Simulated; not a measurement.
Guessed and relaxed cells of BaMgScC₆N₆

Recipe of this trial structure of BaMgScC₆N₆: cyanide-bridged rock-salt net of two metals, 1 guest cations a cell (F-43m, No. 216). The dimensions are guesses.

start.cif

```cif
data_structure
_symmetry_space_group_name_H-M 'P 1'
_symmetry_Int_Tables_number 1
_cell_length_a 7.4529
_cell_length_b 7.4529
_cell_length_c 7.4529
_cell_angle_alpha 60.000
_cell_angle_beta 60.000
_cell_angle_gamma 60.000
_cell_volume 292.73
loop_
_atom_site_label
_atom_site_type_symbol
_atom_site_fract_x
_atom_site_fract_y
_atom_site_fract_z
_atom_site_occupancy
Ba1 Ba 0.75000 0.75000 0.75000 1
Mg1 Mg 0.00000 0.00000 0.00000 1
Sc1 Sc 0.50000 0.50000 0.50000 1
C1 C 0.81214 0.18786 0.18786 1
C2 C 0.18786 0.18786 0.81214 1
C3 C 0.81214 0.18786 0.81214 1
C4 C 0.18786 0.81214 0.81214 1
C5 C 0.81214 0.81214 0.18786 1
C6 C 0.18786 0.81214 0.18786 1
N1 N 0.70114 0.29886 0.29886 1
N2 N 0.29886 0.29886 0.70114 1
N3 N 0.70114 0.29886 0.70114 1
N4 N 0.29886 0.70114 0.70114 1
N5 N 0.70114 0.70114 0.29886 1
N6 N 0.29886 0.70114 0.29886 1
```

Level of theory: DFT PBE, scalar-relativistic, plane waves, PAW. Cutoff 420 eV, Gaussian smearing, Γ-centred meshes. Cell and atoms relax first on a coarse mesh and then on a finer one. In between, the cell is made exact in the group found at 0.06 Å. In metals the finer mesh still leaves noise of several meV/atom or more. The steps can't lower the symmetry of their start. No spin polarisation in the relaxation; trial moments died out in a coarse test.

end.cif

```cif
data_structure
_symmetry_space_group_name_H-M 'P 1'
_symmetry_Int_Tables_number 1
_cell_length_a 7.9114
_cell_length_b 7.9114
_cell_length_c 7.9114
_cell_angle_alpha 60.000
_cell_angle_beta 60.000
_cell_angle_gamma 60.000
_cell_volume 350.14
loop_
_atom_site_label
_atom_site_type_symbol
_atom_site_fract_x
_atom_site_fract_y
_atom_site_fract_z
_atom_site_occupancy
Ba1 Ba 0.75000 0.75000 0.75000 1
Mg1 Mg 0.00000 0.00000 0.00000 1
Sc1 Sc 0.50000 0.50000 0.50000 1
C1 C 0.80009 0.19991 0.19991 1
C2 C 0.80009 0.80009 0.19991 1
C3 C 0.19991 0.80009 0.19991 1
C4 C 0.19991 0.80009 0.80009 1
C5 C 0.19991 0.19991 0.80009 1
C6 C 0.80009 0.19991 0.80009 1
N1 N 0.69495 0.30505 0.30505 1
N2 N 0.69495 0.69495 0.30505 1
N3 N 0.30505 0.69495 0.30505 1
N4 N 0.30505 0.69495 0.69495 1
N5 N 0.30505 0.30505 0.69495 1
N6 N 0.69495 0.30505 0.69495 1
```

The symmetry stays F-43m (No. 216). The volume per atom grows by 19.6 %, from 19.5 to 23.3 Å³. The shortest distance goes from 1.17 Å (C–N) to 1.18 Å (C–N). The energy falls by about 0.13 eV/atom (the start's value is from the coarse mesh). The end is written in a standard setting, so origin, axes and order of atoms can differ from the start's.

```json
{
  "Volume per atom": "23.34 Å³",
  "Density": "1.72 g/cm³",
  "Energy over the elements": "−0.08 eV/atom",
  "Gap on the 6×6×6 mesh of the 15-atom cell": "0 eV (a metal)"
}
```

Energies over the elements count from the elements' standard structures at the same level (N₂ as a molecule), with no fitted energy shifts. It lies below the elements, which doesn't yet make it stable against other compounds or structures.

The last run used Gaussian smearing of 0.10 eV. The reference form of C is held partly by dispersion forces, which this level lacks. A structure relaxed within its symmetry needn't be a true minimum. In all, the 3 runs took 3.8 min on 1 thread of Intel(R) Xeon(R) Platinum 8175M CPU @ 2.50GHz (Skylake/Cascade Lake) (shared host).
